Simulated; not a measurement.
These are results of DFT PBE, scalar-relativistic, plane waves, PAW, not measurements. All cells share a 420 eV cutoff and Γ-centred k meshes spaced at most about 0.3 Å⁻¹ (about 0.25 or finer for metals, 2π included). Spin is collinear in cells that carry moments; the others ran without spin or lost their moments.

Each guess is relaxed in cell and atoms at zero pressure, on a coarse mesh first where it starts far from rest and then on a converged one. The steps can't lower the symmetry of the start, but it can rise. Energies are static (0 K, no zero-point motion).

Two unrelaxed guesses for TiGe4:

A.

```yaml
crystal:
  lattice:
    - [0.00000, 4.78622, 4.78622]
    - [4.78622, 0.00000, 4.78622]
    - [4.78622, 4.78622, 0.00000]
  atoms:
    - { symbol: Ti, position: [0.25000, 0.25000, 0.25000] }
    - { symbol: Ti, position: [0.75000, 0.75000, 0.75000] }
    - { symbol: Ge, position: [0.30247, 0.69753, 0.69753] }
    - { symbol: Ge, position: [0.69753, 0.30247, 0.30247] }
    - { symbol: Ge, position: [0.69753, 0.30247, 0.69753] }
    - { symbol: Ge, position: [0.30247, 0.69753, 0.30247] }
    - { symbol: Ge, position: [0.69753, 0.69753, 0.30247] }
    - { symbol: Ge, position: [0.30247, 0.30247, 0.69753] }
    - { symbol: Ge, position: [0.00000, 0.00000, 0.00000] }
    - { symbol: Ge, position: [0.50000, 0.50000, 0.50000] }
```

B.

```yaml
crystal:
  lattice:
    - [2.32413, -2.51722, 0.00000]
    - [2.32413, 2.51722, 0.00000]
    - [0.00000, 0.00000, 7.50094]
  atoms:
    - { symbol: Ti, position: [0.00000, 0.00000, 0.50000] }
    - { symbol: Ge, position: [0.00000, 0.00000, 0.00000] }
    - { symbol: Ge, position: [0.50000, 0.50000, 0.35746] }
    - { symbol: Ge, position: [0.50000, 0.50000, 0.64254] }
    - { symbol: Ge, position: [0.50000, 0.50000, 0.00000] }
```

Question: Where do they end, and which end is lower?

Answer: B ends lower, by 0.72 eV/atom. A: Fm-3m at 21.9 Å³/atom → Pm-3m at 23.4 Å³/atom; B: Cmmm at 17.6 Å³/atom → P4/mmm at 19.5 Å³/atom. Counting Ge atoms around Ti (those within 1.25 times the shortest such distance or 1.15 times the sum of covalent radii, 1.27 where that leaves under three; a plus sign parts nearer from farther groups; the shortest distance is added where it exceeds 1.18 times the sum of covalent radii), the end of A has Ti 12+8 from 3.5 Å and the end of B has Ti 8. The end of A and the end of B both hold Ge–Ge bonds in all directions. End of A. Conventional cell: a = 4.890 Å. Ti has 12 Ge at 3.46 Å and 8 Ge at 4.24 Å; Ge on a site of symmetry 4/mmm has 2 Ge at 2.45 Å, 4 Ti at 3.46 Å and 8 Ge at 3.46 Å; Ge on a site of symmetry m-3m is surrounded by 6 Ge at 2.45 Å. End of B. Conventional cell: a = 3.568 Å, c = 7.669 Å. Around Ti lie 8 Ge at 2.82 Å; around Ge on a site of symmetry 4/mmm lie 4 Ge at 2.52 Å; Ge on a site of symmetry 4mm is surrounded by 2 Ge at 2.53–2.57 Å and 4 Ti at 2.82 Å; 1 more site not described.

Ends held by symmetry can be saddle points. Neither end is the lowest form computed: that has space group Im-3m (No. 229) and lies 240 meV/atom below the better end. Even the lowest of the cells shown lies +0.17 eV/atom against the elements. Another magnetic order may lie lower. Some types were kept out of the candidates beforehand, so the set may lack a known form.
